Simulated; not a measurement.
The calculation used DFT PBE, scalar-relativistic, plane waves, PAW. The screen uses 420 eV, coarse Γ-centred meshes (up to 0.6 Å⁻¹ on the start cell), Gaussian smearing of 0.2 eV, tolerances of 0.08 eV/Å and 0.8 GPa and 16 steps at most, with the symmetry of each start kept. Magnetic atoms start with parallel moments. Energies are free energies per atom, good to about 0.1 eV/atom between metallic cells, end volumes are rough, and groups of ends are read at 0.1 Å.

Two trial cells of MnSiO, not yet relaxed:

A.

Space group P3m1 (No. 156). a = 3.623 Å, b = 3.623 Å, c = 3.916 Å, α = 90.00°, β = 90.00°, γ = 120.00°
```csv
atom,site,symmetry,x,y,z
Mn,1a,3m.,0.0000,0.0000,0.4577
Si,1c,3m.,0.6667,0.3333,0.5356
O,1b,3m.,0.3333,0.6667,0.0067
```

B.

Space group P4/nmm:1 (No. 129). a = 2.903 Å, b = 2.903 Å, c = 7.379 Å, α = 90.00°, β = 90.00°, γ = 90.00°
```csv
atom,site,symmetry,x,y,z
Mn,2c,4mm,0.0000,0.5000,0.6648
Si,2c,4mm,0.5000,0.0000,0.9026
O,2c,4mm,0.0000,0.5000,0.3764
```

Task: Compare their energies before and after the relaxation.

Result: As given, B is lower by 1.39 eV/atom. Relaxed, B is lower by 0.34 eV/atom, so the order holds. A goes from P3m1 at 14.8 Å³/atom to P-6m2 at 11.1 Å³/atom and gains 1.21 eV/atom. B goes from P4/nmm at 10.4 Å³/atom to P4/nmm at 11.6 Å³/atom and gains 0.16 eV/atom. The closest pair in A goes from Mn–Si at 2.11 Å to Mn–O at 2.09 Å. The closest pair in B goes from Si–O at 2.06 Å to Si–O at 1.82 Å. At the end: the shortest distance is 2.09 Å (Mn–O) in A and 1.82 Å (Si–O) in B. The lowest end among all the guesses of this search lies 0.29 eV/atom under the better of the two.

No Hubbard U is applied to the 3d shell of Mn. Other magnetic orders may lie lower.

Run times: of two of the runs behind this (PBE cell relaxation; inputs of 3 to 6 atoms), the shorter needed 73 s of wall time and the longer 2 min, on one thread of Intel Xeon at 2.7 GHz. Launch command: `dft run input.yaml --threads 1 --pin off --max-ram 2560MiB --backend cpu --events-out ev --progress --plain --runs-dir out`. The hosts were shared with other jobs. The program was a development build.
